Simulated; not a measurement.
## What DFT gives for SrBiAu

```xyz
6
Lattice="4.9126 0.0000 0.0000 -2.4563 4.2544 0.0000 0.0000 0.0000 8.5436" Properties=species:S:1:pos:R:3 pbc="T T T"
Sr    0.0000    0.0000    0.0000
Sr    0.0000    0.0000    4.2718
Au   -0.0002    2.8364    2.1359
Au    2.4561    1.4180    6.4077
Bi   -0.0002    2.8364    6.4077
Bi    2.4561    1.4180    2.1359
```

The numbers come from plane-wave PAW DFT: PBE, no spin polarisation, 420 eV, 8×8×4 Γ-centred k points, fermi-dirac occupations (width 0.1 eV). Nothing was relaxed.

Question: What does the stress say?

Answer: The pressure is 0.8 GPa (compression positive), so with the atoms held at these fractions the cell would first expand. The principal stresses 0.2, 0.2, 1.8 GPa differ, so its shape would change too.

Question: Is there a gap?

Answer: It is a metal, with about 0.24 states/eV a cell as the mean within 0.25 eV of the Fermi level, mostly Bi p (63 %) and Au d (13 %).

Question: What do density and ELF say about some of the short contacts?

Answer: Au–Bi at 2.84 Å: least valence density 0.35 e/Å³ and ELF 0.32 there. Sr–Au at 3.55 Å: least valence density 0.08 e/Å³ and ELF 0.06 there. Sr–Bi at 3.55 Å: least valence density 0.09 e/Å³ and ELF 0.09 there. Both are smooth PAW fields, read partly inside the augmentation spheres.

Question: Which element gives electrons and which takes them?

Answer: Bader charges in e: Sr +1.39, Bi -0.50, Au -0.89. In the mean Sr gives up most and Au takes most.

Origin: a known structure type with other elements, at an estimated volume, so it need not be a known compound.

Timing: the run behind this (6 atoms in its input) took 66 s of wall time on one thread (processor not recorded). The program was a development build.
